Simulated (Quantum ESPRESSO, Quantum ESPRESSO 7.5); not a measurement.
# puckered SnSe, 1 layer, stepped through strain along the first axis

What law, if any, do the results for puckered SnSe, 1 layer follow against strain along the first axis?

Main program and level: Quantum ESPRESSO 7.5; plane-wave DFT, PBE, GBRV ultrasoft pseudopotentials.

### 1. The structure

The cell holds 4 atoms: 2 Sn and 2 Se. Its edges and angles: a = 4.400 Å, b = 4.290 Å, c = 17.794 Å, α = 90.0°, β = 90.0°, γ = 90.0°. It derives from SnSe. Vacuum lies along c.

Set-up: Cell and atoms are first relaxed; each strained cell is then held, the other axis too, and the atoms relax in it. A periodic run with 15 Å of vacuum in the starting cell gives the vacuum levels, and bands follow along a path.

Members -2, -1, 0, 1 and 2 took the same steps and show in the table alone.

### 2. Relaxing cell and ions of the reference

What the set-up leaves free in this member is relaxed.

ref.relax.in reads:

```
&control
  prefix = 'ref.relax'
  outdir = './out'
  pseudo_dir = './pseudo'
  nstep = 80
  forc_conv_thr = 0.0004
  calculation = 'vc-relax'
  etot_conv_thr = 1e-06
/
&system
  ibrav = 0
  nat = 4
  ntyp = 2
  ecutwfc = 50
  ecutrho = 250
  occupations = 'smearing'
  smearing = 'fd'
  degauss = 0.004
/
&electrons
  conv_thr = 1e-09
  mixing_beta = 0.4
  electron_maxstep = 120
  mixing_mode = 'plain'
/
&ions
/
&cell
  cell_dofree = '2Dxy'
  press_conv_thr = 0.3
/
ATOMIC_SPECIES
  Sn  118.7100  sn_pbe_v1.4.uspp.F.UPF
  Se  78.9710  se_pbe_v1.uspp.F.UPF
CELL_PARAMETERS angstrom
  4.40000000000000 0.00000000000000 0.00000000000000
  0.00000000000000 4.29000000000000 0.00000000000000
  0.00000000000000 0.00000000000000 17.79360000000000
ATOMIC_POSITIONS crystal
  Sn  0.060000000000 0.000000000000 0.421499865120
  Se  0.440000000000 0.500000000000 0.427119863322
  Se  0.940000000000 0.000000000000 0.572880136678
  Sn  0.560000000000 0.500000000000 0.578500134880
K_POINTS automatic
  8 8 1 0 0 0
```

Launch:

```sh
$ OMP_NUM_THREADS=1 mpirun -n 4 pw.x -nk 4 -in ref.relax.in > ref.relax.out
```

Log:

```text
Program PWSCF v.7.5 starts
[citation notice left out]

     Parallel version (MPI & OpenMP), running on       4 processor cores
     Number of MPI processes:                 4
     Threads/MPI process:                     1

     MPI processes distributed on     1 nodes
[...]
Current dimensions of program PWSCF are:
     Max number of different atomic species (ntypx) = 10
     Max number of k-points (npk) =  40000
     Max angular momentum in pseudopotentials (lmaxx) =  4
     Message from routine setup:
     using ibrav=0 with symmetry is DISCOURAGED, use correct ibrav instead

     K-points division:     npool     =       4
     Subspace diagonalization in iterative solution of the eigenvalue problem:
     a serial algorithm will be used

     G-vector sticks info
     --------------------
     sticks:   dense  smooth     PW     G-vecs:    dense   smooth      PW
     Sum        1337    1073    311               151245   108151   16847

     Using Slab Decomposition

     bravais-lattice index     =            0
     lattice parameter (alat)  =       8.3148  a.u.
     unit-cell volume          =    2266.5766 (a.u.)^3
     number of atoms/cell      =            4
     number of atomic types    =            2
     number of electrons       =        40.00
     number of Kohn-Sham states=           24
     kinetic-energy cutoff     =      50.0000  Ry
     charge density cutoff     =     250.0000  Ry
     scf convergence threshold =      1.0E-09
     mixing beta               =       0.4000
     number of iterations used =            8  plain     mixing
     energy convergence thresh.=      1.0E-06
     force convergence thresh. =      4.0E-04
     press convergence thresh. =      3.0E-01
     Exchange-correlation= SLA  PW   PBE  PBE
                           (   1   4   3   4   0   0   0)
     nstep                     =           80

     celldm(1)=   8.314795  celldm(2)=   0.000000  celldm(3)=   0.000000
     celldm(4)=   0.000000  celldm(5)=   0.000000  celldm(6)=   0.000000

     crystal axes: (cart. coord. in units of alat)
               a(1) = (   1.000000   0.000000   0.000000 )
               a(2) = (   0.000000   0.975000   0.000000 )
               a(3) = (   0.000000   0.000000   4.044000 )

     reciprocal axes: (cart. coord. in units 2 pi/alat)
               b(1) = (  1.000000  0.000000  0.000000 )
               b(2) = (  0.000000  1.025641  0.000000 )
               b(3) = (  0.000000  0.000000  0.247280 )

     PseudoPot. # 1 for Sn read from file:
     ./pseudo/sn_pbe_v1.4.uspp.F.UPF
     Pseudo is Ultrasoft + core correction, Zval = 14.0
     Generated by new atomic code, or converted to UPF format
     Using radial grid of  891 points,  6 beta functions with:
                l(1) =   0
                l(2) =   0
                l(3) =   1
                l(4) =   1
                l(5) =   2
                l(6) =   2
     Q(r) pseudized with  8 coefficients,  rinner =    1.350   1.350   1.350
                                                       1.350   1.350

     PseudoPot. # 2 for Se read from file:
     ./pseudo/se_pbe_v1.uspp.F.UPF
     Pseudo is Ultrasoft + core correction, Zval =  6.0
     Generated by new atomic code, or converted to UPF format
     Using radial grid of  877 points,  6 beta functions with:
                l(1) =   0
                l(2) =   0
                l(3) =   1
                l(4) =   1
                l(5) =   2
                l(6) =   2
     Q(r) pseudized with  8 coefficients,  rinner =    1.300   1.300   1.300
                                                       1.300   1.300

     atomic species   valence    mass     pseudopotential
     Sn               14.00   118.71000     Sn( 1.00)
     Se                6.00    78.97100     Se( 1.00)

      4 Sym. Ops. (no inversion) found ( 2 have fractional translation)

   Cartesian axes

     site n.     atom                  positions (alat units)
         1        Sn     tau(   1) = (   0.0600000   0.0000000   1.7045455  )
         2        Se     tau(   2) = (   0.4400000   0.4875000   1.7272727  )
         3        Se     tau(   3) = (   0.9400000   0.0000000   2.3167273  )
         4        Sn     tau(   4) = (   0.5600000   0.4875000   2.3394545  )

     number of k points=    25  Fermi-Dirac smearing, width (Ry)=  0.0040
                       cart. coord. in units 2pi/alat
        k(    1) = (   0.0000000   0.0000000   0.0000000), wk =   0.0312500
        k(    2) = (   0.0000000   0.1282051   0.0000000), wk =   0.0625000
        k(    3) = (   0.0000000   0.2564103   0.0000000), wk =   0.0625000
        k(    4) = (   0.0000000   0.3846154   0.0000000), wk =   0.0625000
        k(    5) = (   0.0000000  -0.5128205   0.0000000), wk =   0.0312500
        k(    6) = (   0.1250000   0.0000000   0.0000000), wk =   0.0625000
        k(    7) = (   0.1250000   0.1282051   0.0000000), wk =   0.1250000
        k(    8) = (   0.1250000   0.2564103   0.0000000), wk =   0.1250000
        k(    9) = (   0.1250000   0.3846154   0.0000000), wk =   0.1250000
        k(   10) = (   0.1250000  -0.5128205   0.0000000), wk =   0.0625000
[...]
k(   25) = (  -0.5000000  -0.5128205   0.0000000), wk =   0.0312500

     Dense  grid:   151245 G-vectors     FFT dimensions: (  48,  48, 180)

     Smooth grid:   108151 G-vectors     FFT dimensions: (  40,  40, 160)

     Estimated max dynamical RAM per process >     272.07 MB

     Estimated total dynamical RAM >     977.52 MB

     Check: negative core charge=   -0.000001

     Initial potential from superposition of free atoms

     starting charge      37.9998, renormalised to      40.0000

     negative rho (up, down):  3.232E-04 0.000E+00
     Starting wfcs are   26 randomized atomic wfcs

     total cpu time spent up to now is        8.4 secs

     per-process dynamical memory:   141.1 Mb

     Self-consistent Calculation

     iteration #  1     ecut=    50.00 Ry     beta= 0.40
     Davidson diagonalization with overlap
     ethr =  1.00E-02,  avg # of iterations =  3.2

     negative rho (up, down):  1.112E-04 0.000E+00

     total cpu time spent up to now is       17.5 secs

     total energy              =    -405.58614030 Ry
     estimated scf accuracy    <       1.25754436 Ry

     iteration #  2     ecut=    50.00 Ry     beta= 0.40
[...]
negative rho (up, down):  2.086E-04 0.000E+00

[...]
total energy              =    -405.77183583 Ry
     estimated scf accuracy    <       0.10556456 Ry

     iteration #  3     ecut=    50.00 Ry     beta= 0.40
[...]
NEW-OLD atomic charge density approx. for the potential
     New effective cutoffs (rho, wfc):  249.72   49.98

     Check: negative core charge=   -0.000001

     negative rho (up, down):  4.539E-04 0.000E+00

     total cpu time spent up to now is      224.4 secs

     per-process dynamical memory:   151.2 Mb

     Self-consistent Calculation

     iteration #  1     ecut=    50.00 Ry     beta= 0.40
     Davidson diagonalization with overlap
     ethr =  1.00E-06,  avg # of iterations = 10.0

     negative rho (up, down):  4.520E-04 0.000E+00

     total cpu time spent up to now is      241.9 secs

     total energy              =    -405.80305793 Ry
     estimated scf accuracy    <       0.00009464 Ry

[...]
iteration #  7     ecut=    50.00 Ry     beta= 0.40
[...]
negative rho (up, down):  4.562E-04 0.000E+00

[...]
End of self-consistent calculation

[...]
the Fermi energy is    -0.0814 ev

!    total energy              =    -405.80308089 Ry
     estimated scf accuracy    <          2.1E-10 Ry
     smearing contrib. (-TS)   =      -0.00000007 Ry
     internal energy E=F+TS    =    -405.80308083 Ry

     The total energy is F=E-TS. E is the sum of the following terms:
     one-electron contribution =    -988.86852788 Ry
     hartree contribution      =     506.87716564 Ry
     xc contribution           =    -145.30580870 Ry
     ewald contribution        =     221.49409011 Ry

     convergence has been achieved in   7 iterations

     negative rho (up, down):  4.562E-04 0.000E+00

     Forces acting on atoms (cartesian axes, Ry/au):

     atom    1 type  1   force =    -0.01810390    0.00000000   -0.00367485
     atom    2 type  2   force =     0.01810390    0.00000000   -0.00040460
     atom    3 type  2   force =     0.01810390    0.00000000    0.00040460
     atom    4 type  1   force =    -0.01810390    0.00000000    0.00367485

     Total force =     0.036583     Total SCF correction =     0.000066

     Computing stress (Cartesian axis) and pressure

     negative rho (up, down):  4.562E-04 0.000E+00
          total   stress  (Ry/bohr**3)                   (kbar)     P=        1.66
   0.00003577   0.00000000   0.00000000            5.26        0.00        0.00
   0.00000000   0.00001385   0.00000000            0.00        2.04        0.00
   0.00000000   0.00000000  -0.00001585            0.00        0.00       -2.33

     Energy error            =      3.0E-03 Ry
     Gradient error          =      1.8E-02 Ry/Bohr
     Cell gradient error     =      5.3E+00 kbar

     number of scf cycles    =   3
     number of bfgs steps    =   2

     enthalpy           old  =    -405.8000582183 Ry
     enthalpy           new  =    -405.8030808922 Ry

     CASE: enthalpy          _new < enthalpy          _old

     new trust radius        =       0.0500567580 bohr
     new conv_thr            =       0.0000000005 Ry

     new unit-cell volume =   2288.65232 a.u.^3 (   339.14328 Ang^3 )
     density =      1.93580 g/cm^3

CELL_PARAMETERS (angstrom)
   4.426687524   0.000000000   0.000000000
   0.000000000   4.305667919   0.000000000
   0.000000000   0.000000000  17.793600000

ATOMIC_POSITIONS (crystal)
Sn               0.0467075232        0.0000000000        0.4207496138
Se               0.4532924768        0.5000000000        0.4270382648
Se               0.9532924768        0.0000000000        0.5729617352
Sn               0.5467075232        0.5000000000        0.5792503862

[...]
NEW-OLD atomic charge density approx. for the potential
     New effective cutoffs (rho, wfc):  249.69   49.98

     Check: negative core charge=   -0.000001

     negative rho (up, down):  4.617E-04 0.000E+00

     total cpu time spent up to now is      321.9 secs

     per-process dynamical memory:   151.2 Mb

[...]
!    total energy              =    -405.80610092 Ry
[...]
Total force =     0.021962     Total SCF correction =     0.000045
[...]
number of bfgs steps    =   3
[...]
new trust radius        =       0.0698636300 bohr
[...]
!    total energy              =    -405.80795947 Ry
[...]
Total force =     0.007441     Total SCF correction =     0.000066
[...]
number of bfgs steps    =   4
[...]
new trust radius        =       0.0246308040 bohr
[...]
!    total energy              =    -405.80823558 Ry
[...]
Total force =     0.004828     Total SCF correction =     0.000004
[...]
number of bfgs steps    =   5
[...]
new trust radius        =       0.0271021155 bohr
[...]
!    total energy              =    -405.80852753 Ry
[...]
Total force =     0.003650     Total SCF correction =     0.000034
[...]
number of bfgs steps    =   6
[...]
new trust radius        =       0.0406289219 bohr
[...]
!    total energy              =    -405.81007705 Ry
[...]
Total force =     0.002489     Total SCF correction =     0.000008
[...]
number of bfgs steps    =  18
[...]
new trust radius        =       0.0238323937 bohr
[...]
Self-consistent Calculation

     iteration #  1     ecut=    50.00 Ry     beta= 0.40
     Davidson diagonalization with overlap
     ethr =  1.00E-06,  avg # of iterations =  8.8

     negative rho (up, down):  3.926E-04 0.000E+00

     total cpu time spent up to now is     2110.4 secs

     total energy              =    -405.81008535 Ry
     estimated scf accuracy    <       0.00008758 Ry

[...]
iteration #  9     ecut=    50.00 Ry     beta= 0.40
[...]
negative rho (up, down):  3.933E-04 0.000E+00

[...]
End of self-consistent calculation

          k = 0.0000 0.0000 0.0000 ( 13503 PWs)   bands (ev):

   -21.6372 -21.6311 -21.6303 -21.6281 -21.6205 -21.6037 -21.6020 -21.6009
   -21.5878 -21.5862 -13.7305 -12.6876  -6.5291  -5.6202  -3.7943  -3.4948
    -3.3964  -2.2924  -2.2193  -0.9931   1.1548   3.2282   3.3371   3.9734

          k = 0.0000 0.1292 0.0000 ( 13508 PWs)   bands (ev):

   -21.6350 -21.6299 -21.6293 -21.6290 -21.6220 -21.6040 -21.6019 -21.5998
   -21.5888 -21.5865 -13.6597 -12.6733  -6.7813  -5.8920  -3.8110  -3.3841
    -3.1770  -2.2164  -1.8488  -1.0370   1.1860   3.1334   3.4114   3.4531

          k = 0.0000 0.2585 0.0000 ( 13522 PWs)   bands (ev):

   -21.6314 -21.6312 -21.6283 -21.6264 -21.6227 -21.6049 -21.6015 -21.5973
   -21.5917 -21.5873 -13.4612 -12.6588  -7.2719  -6.5272  -3.6463  -3.0486
    -2.7240  -2.0006  -1.1947  -1.1160   1.3549   1.8545   2.3680   3.0730

          k = 0.0000 0.3877 0.0000 ( 13578 PWs)   bands (ev):

   -21.6339 -21.6318 -21.6277 -21.6247 -21.6169 -21.6073 -21.6000 -21.5947
   -21.5943 -21.5888 -13.1808 -12.7160  -7.6099  -7.1744  -3.2617  -2.5615
    -2.4427  -1.8414  -1.2150  -0.3542   0.7263   1.5882   1.7503   2.0203

          k = 0.0000-0.5170 0.0000 ( 13582 PWs)   bands (ev):

   -21.6341 -21.6341 -21.6253 -21.6253 -21.6111 -21.6111 -21.5976 -21.5976
   -21.5912 -21.5912 -12.9009 -12.9009  -7.5815  -7.5815  -2.7771  -2.7771
    -2.0399  -2.0399  -0.6243  -0.6243   0.9474   0.9474   1.5674   1.5674

          k = 0.1273 0.0000 0.0000 ( 13525 PWs)   bands (ev):

   -21.6363 -21.6294 -21.6290 -21.6287 -21.6221 -21.6038 -21.6010 -21.6010
   -21.5881 -21.5872 -13.6625 -12.6773  -6.7967  -5.9070  -3.8148  -3.2814
    -3.2330  -2.1355  -1.8888  -1.0440   1.1821   3.1325   3.4189   3.4816

[...]
-21.5891 -21.5891 -12.7648 -12.7648  -7.1863  -7.1863  -3.9
[key lines of the parts left out:]
total energy              =    -405.81011168 Ry
the Fermi energy is     0.2288 ev
convergence has been achieved in  10 iterations
```

Elapsed: 46 min, on 4 MPI ranks of Intel Xeon Platinum 8259CL at 2.50GHz (Skylake/Cascade Lake), shared host; peak memory 1.1 GiB.

Step by step (22 of 25):

```csv
step,energy less that of the first step (eV),largest force (eV/Å),volume (Å³)
1,0.0000,0.7774,335.87
2,-0.0487,0.6253,336.92
3,-0.0898,0.4750,337.91
4,-0.1309,0.2830,339.14
6,-0.1600,0.0780,340.17
7,-0.1639,0.0657,339.32
8,-0.1698,0.0488,337.12
9,-0.1755,0.0861,333.55
10,-0.1784,0.1022,330.63
11,-0.1800,0.0933,329.21
12,-0.1818,0.0600,328.31
14,-0.1825,0.0247,328.78
15,-0.1829,0.0408,328.78
16,-0.1832,0.0534,328.49
17,-0.1836,0.0596,328.01
18,-0.1843,0.0544,327.36
19,-0.1850,0.0359,326.96
20,-0.1855,0.0163,327.01
22,-0.1858,0.0079,327.72
23,-0.1859,0.0067,327.82
24,-0.1859,0.0051,327.74
25,-0.1675,0.0052,327.74
```

| cell as run | before | after | change |
| --- | --- | --- | --- |
| a (Å) | 4.400 | 4.320 | -1.8 % |
| b (Å) | 4.290 | 4.264 | -0.6 % |

The atoms that moved most (Å, along periodic axes as changes of fractional coordinates times the final cell, across vacuum about the mean position):

```csv
atom,dx,dy,dz,length
Se3,0.187,0.000,0.056,0.195
Se2,0.187,0.000,-0.056,0.195
Sn1,-0.187,0.000,0.025,0.189
Sn4,-0.187,0.000,-0.025,0.189
```

The relaxed structure:

```xyz
4
Lattice="4.3201 0.0000 0.0000 0.0000 4.2636 0.0000 0.0000 0.0000 17.7936" Properties=species:S:1:pos:R:3
Sn    0.0719    0.0000    7.5249
Se    2.0882    2.1318    7.5444
Se    4.2482    0.0000   10.2492
Sn    2.2319    2.1318   10.2687
```

 The last row is no step: it is a fresh SCF in the final cell with a new plane-wave basis, +18 meV from the row before, a sign that the cell is biased by the basis (Pulay stress).

Numbers from this step:

- free energy: -5521.3098 eV
- Fermi energy: 0.2122 eV

(Part 1 of 6 ends here.)

[Logs are printed without paths, hosts, clocks, repeated set-up lines and the standing remarks that a program may print on its own settings, such as how far it seeks lower states.]

[Hosts, paths, dates, database ids (printed as entryN), source tags and the programs' standing remarks are cut or masked in the printed files.]

[Maps of the electrostatic potential energy from the unnamed code leave out the sawtooth potential of an applied field or a dipole correction, so their vacuum need not be flat; planar profiles and work functions include it.]
